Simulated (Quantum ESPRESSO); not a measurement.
TaTe:

```
Ta Te
1.0
     3.35767    0.00000    0.00000
     0.00000    3.35767    0.00000
     0.00000    0.00000    3.35767
Ta Te
1 1
Direct
  0.00000 0.00000 0.00000
  0.50000 0.50000 0.50000
```

The cell was built by a generator and needn't be a form met in nature.

The cell isn't the ideal one: volume scaled by 0.8.

- Program: Quantum ESPRESSO 7.5
- Task: phonons
- Functional: LDA
- Potentials or basis: PseudoDojo 0.4.1 SR LDA standard
- Cutoff: 1088 eV
- Density cutoff: 4354 eV
- k mesh: 6 × 6 × 6, shifted
- Occupations: fermi-dirac, width 0.05 eV
- Spin: no spin polarisation
- Form of the LDA correlation: PW92
- Mixing beta: 0.5
- Most SCF iterations: 120
- SCF threshold: 4e-10 Ry
- Mixing ndim: 4

Where do the zone-centre optical modes lie?

T1u at 130 cm⁻¹ (IR).

Optical modes at Γ, degenerate ones joined:
| cm⁻¹ | components | symmetry | active in |
| --- | --- | --- | --- |
| 130 | 3 | T1u | IR |

Caveat: the mesh is thin for the phonons of a metal.

Cost: the LDA phonon run behind this took 19 min (wall time) on one thread of Intel Xeon at 2.5 GHz (Skylake/Cascade Lake). The host was shared, so the time is rough.
